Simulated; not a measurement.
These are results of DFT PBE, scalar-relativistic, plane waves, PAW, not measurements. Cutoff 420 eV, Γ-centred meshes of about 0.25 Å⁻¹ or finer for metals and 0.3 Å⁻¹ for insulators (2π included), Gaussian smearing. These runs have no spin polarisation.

A search over trial structures of TiNiS₂ gave this relaxed cell.

Space group P-3m1 (No. 164). a = 3.390 Å, b = 3.390 Å, c = 5.696 Å, α = 90.00°, β = 90.00°, γ = 120.00°
```tsv
atom	site	symmetry	x	y	z
Ti	1b	-3m.	0.0000	0.0000	0.5000
Ni	1a	-3m.	0.0000	0.0000	0.0000
S	2d	3m.	0.3333	0.6667	0.2379
```

Question: Does it survive phonon and random-displacement tests?

Answer: As far as tested, yes. The phonons on a 3×3×1 q mesh of the computed 4-atom cell show no imaginary mode. (Phonon run: 12×12×6 k mesh, Gaussian smearing of 0.10 eV.) After random moves of the atoms it relaxes back. The optical modes at Γ run from 93 to 348 cm⁻¹, and the highest mode on the mesh lies at 354 cm⁻¹. Ti has 6 S at 2.46 Å and 2 Ni at 2.85 Å; Ni is surrounded by 6 S at 2.38 Å and 2 Ti at 2.85 Å; around S lie 3 Ni at 2.38 Å and 3 Ti at 2.46 Å.

Spin polarisation was left out, though Ni can carry moments; a magnetic state may lie lower. No Hubbard U is applied to the 3d shell of Ni. Phonons of metals hang on the k mesh and the smearing.

Wall time of the runs, where recorded: PBE cell relaxation (4 atoms), 42 s on one thread; PBE phonon run, 9.9 min on 3 threads. They ran on AMD EPYC 7R43 (Zen 3). This isn't a like-for-like benchmark. The hosts were shared, so the times are rough. The program was a development build.
